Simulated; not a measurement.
# A two-dimensional sheet of HC of the chair type: a line through an energy map, part 2 of 2

One line of a two-coordinate grid on a two-dimensional sheet of HC of the chair type (4 atoms in the cell): lattice constant a of the sheet (both vectors scaled alike) is varied, at thickness: height of H3 above H4, all heights scaled alike = 2.734 Å.

DFT PBE+D3(BJ), scalar-relativistic, plane waves, PAW. Earlier steps stand in the parts before.

**9. The run at (2.659 Å, 2.734 Å)**

Contents of input.yaml:

```yaml
crystal:
  lattice:
    - [2.659, 0.0, 0.0]
    - [-1.3295, 2.3027615487, 0.0]
    - [0.0, 0.0, 32.0]
  atoms:
    - { symbol: C, position: [0.3333333333, 0.6666666667, 0.5073189957] }
    - { symbol: C, position: [0.6666666667, 0.3333333333, 0.4926810043] }
    - { symbol: H, position: [0.3333333333, 0.6666666667, 0.54271875] }
    - { symbol: H, position: [0.6666666667, 0.3333333333, 0.45728125] }
  periodic: [true, true, false]
basis:
  ecutwfc: 420
kpoints:
  mp_grid: { grid: [12, 12, 1] }
hamiltonian:
  xc: pbe
  dispersion: d3bj
scf:
  occupations: { method: gaussian, width: 0.02 }
output:
  forces: true
  stress: true
  eigenvalues: true
  write_density: true
  write_potential: true
  elf: true
  volumetric_format: npy
```

Started as:

```bash
> dft run input.yaml --threads 1 --pin off --max-ram 3072MiB --backend cpu --events-out ev --progress --plain --runs-dir out
```

Standard output, shortened:

```text
Warning: RAYON_NUM_THREADS=1 ignored (pool sized by the plan → 1); use --threads N
[...]
Pseudopotentials: kind: paw
Pseudopotential: C, paw, valence charge 4, recommended cutoff 420 eV (normal), C.paw
Pseudopotential: H, paw, valence charge 1, recommended cutoff 420 eV (normal), H.paw
Functional definition: PBE
[...]
Crystal: 4 atoms, lattice volume = 195.937 Å³
Basis set: ecut = 420 eV, 3893 PW (Γ), exchange–correlation on 36×36×432 points (8 copies of the dense FFT grid, shifted against one another)
Bands: 9, of which v1, the nominal top of the filled ones, is band 5 counted from 1 (4 counted from 0)
Symmetry: 12 space group operations
Space group: P-3m1 (ITA 164), of the structure as read, at distance tolerance 5.8e-5 Å
k-points: 19 of 144
[...]
SCF iter   1: F=—  HF=-534.063917 eV  |F-HF|=—  |Δ(HF+E_count)|=         —  Δρ=1.61e-3  dr2=2.18e-2  ethr=1.77e-3  ⟨swp⟩=9.2  Hψ=1708  notcnv=0
[...]
SCF iter   6: F=-534.061371 eV  HF=-534.061371 eV  |F-HF|=1.35e-9  |Δ(HF+E_count)|=   4.13e-8  Δρ=1.40e-6  dr2=3.07e-9  ethr=1.00e-9  ⟨swp⟩=15.8  Hψ=1547  notcnv=0
[...]
WARN: The input density's exchange-correlation potential varies sharply where the density is thin. Do not read a vacuum level from v_tot or v_xc, or from such a field of the output density. On a cell that repeats whose density bears no net charge and no dipole along the vacuum's axis use [...]
SCF converged after 6 iterations
Free energy (F): -534.061371 eV
[...]
E sigma→0 (E₀):  -534.061371 eV
Fermi energy:    -3.100416 eV
[...]
--- Forces (eV/Å), atoms counted from 1 ---
  atom   1  C      0.00000000    -0.00000000     0.01487848
  atom   2  C      0.00000000     0.00000000    -0.01487848
  atom   3  H     -0.00000000     0.00000000    -0.75137912
  atom   4  H      0.00000000    -0.00000000     0.75137912
[...]
--- 2D stress c σ (N/m, compression-positive) ---
      -10.864377       0.000000       0.000000
        0.000000     -10.864377       0.000000
        0.000000       0.000000       0.000000
  P = ½ c Tr σ = -10.8644 N/m
--- Band table (eV; the first three rows and the last of 19) ---
  k-point 0: bands = ["-21.2523", "-13.8475", "-7.3946", "-5.0261", "-5.0261", "-1.1748 (-1.1748°)", "-0.3807 (-0.3815°)", "0.2155", "0.3264"]
[...]
  ° read free of the cell's end (the report's vacuum.weakly_bound_levels)
```

It took 5.2 s on 1 thread of Intel Xeon Platinum 8375C at 2.90GHz (Ice Lake), shared host; peak memory 0.44 GiB.

Read from this run: gap on the mesh 3.85 eV; ionisation potential 5.03 eV; electron affinity 1.17 eV.

Plane-averaged electrostatic potential energy of an electron across the slab, counted from the valence-band top:

z (Å), V (eV) and a bar:
```
     8.89       5.03 ##############################
     9.19       5.03 ##############################
     9.48       5.03 ##############################
     9.78       5.03 ##############################
    10.07       5.03 ##############################
    10.37       5.03 ##############################
    10.67       5.03 ##############################
    10.96       5.03 ##############################
    11.26       5.03 ##############################
    11.56       5.03 ##############################
    11.85       5.02 ##############################
    12.15       5.02 ##############################
    12.44       5.02 ##############################
    12.74       5.01 ##############################
    13.04       4.99 ##############################
    13.33       4.93 ##############################
    13.63       4.80 ##############################
    13.93       4.46 #############################
    14.22       3.58 ############################
    14.52       1.04 #########################
    14.81       1.18 #########################
    15.11       1.11 #########################
    15.41      -5.41 ################
    15.70     -13.57 #####
    16.00     -17.47 
    16.30     -13.57 #####
    16.59      -5.41 ################
    16.89       1.11 #########################
    17.19       1.18 #########################
    17.48       1.04 #########################
    17.78       3.58 ############################
    18.07       4.46 #############################
    18.37       4.80 ##############################
    18.67       4.93 ##############################
    18.96       4.99 ##############################
    19.26       5.01 ##############################
    19.56       5.02 ##############################
    19.85       5.02 ##############################
    20.15       5.02 ##############################
    20.44       5.03 ##############################
    20.74       5.03 ##############################
    21.04       5.03 ##############################
    21.33       5.03 ##############################
    21.63       5.03 ##############################
    21.93       5.03 ##############################
    22.22       5.03 ##############################
    22.52       5.03 ##############################
    22.81       5.03 ##############################
    23.11       5.03 ##############################
```

Density in a lattice plane of the grid's cell (edges 2.66 and 32.00 Å, at 0.333 of the third edge), which holds C and H.

Values in e/Å³, 12 rows by 6 columns:
```
0.00 0.00 0.00 0.00 0.00 0.00
0.00 0.00 0.00 0.00 0.00 0.00
0.00 0.00 0.00 0.00 0.00 0.00
0.00 0.00 0.00 0.00 0.00 0.00
0.00 0.01 0.00 0.00 0.00 0.00
0.81 0.63 0.83 1.49 1.69 1.45
0.00 0.00 0.00 0.01 0.01 0.01
0.00 0.00 0.00 0.00 0.00 0.00
0.00 0.00 0.00 0.00 0.00 0.00
0.00 0.00 0.00 0.00 0.00 0.00
0.00 0.00 0.00 0.00 0.00 0.00
0.00 0.00 0.00 0.00 0.00 0.00
```
Columns run along the first of these edges and rows up along the second, over one cell in 6 and 12 even steps from the bottom left corner. Atoms in the plane (fractional): C at (0.67, 0.49), H at (0.67, 0.46).

ELF in the same plane.

Ten even steps from ' ' (0.00) to '@' (1.00):
```
            
            
            
            
            
            
            
            
==##==      
##++####..**
==  ==@@@@@@
        ..  
            
            
            
            
            
            
            
            
```
Columns run along the first of these edges and rows up along the second, over one cell in 6 and 20 even steps from the bottom left corner. Atoms in the plane (fractional): C at (0.67, 0.49), H at (0.67, 0.46).

Both are smooth fields of the valence electrons: close to the nuclei they are not physical.

Outside the cores ELF peaks at 1.00 at H; 0.95 on the C–C line, 0.8 Å from C.

**10. The line in numbers**

This closing draws on all 2 parts.

| lattice constant a of the sheet (both vectors scaled alike) (Å) | step | energy (meV/atom) | slope (meV/atom per Å) | band gap on the k-mesh (eV) |
| --- | --- | --- | --- | --- |
| 2.406 | 3 | 66 | −1122 | 2.52 |
| 2.448 | 4 | 28 | −697 | 2.80 |
| 2.490 | 5 | 6 | −322 | 3.06 |
| 2.533 | 6 | 0 | 17 | 3.29 |
| 2.575 | 7 | 7 | 307 | 3.50 |
| 2.617 | 8 | 25 | 560 | 3.68 |
| 2.659 | 9 | 54 | 781 | 3.85 |

Energies count from the lowest point of the line. Slopes come from the forces (and the stress, where the cell changes), not from differences of energies.

What this shows: The lowest point of the line is at 2.533 Å. Energies and slopes round the minimum, fitted together, put the minimum at 2.5308 Å, with a curvature of about 7400 meV/atom per Å². The highest point computed, at 2.406 Å, lies 66 meV/atom above the lowest. This is one cut through a surface in two coordinates; the map's lowest point lies off it.

The gaps are Kohn-Sham values of a semilocal functional, not quasiparticle or optical gaps. Such gaps usually fall short of the measured ones.
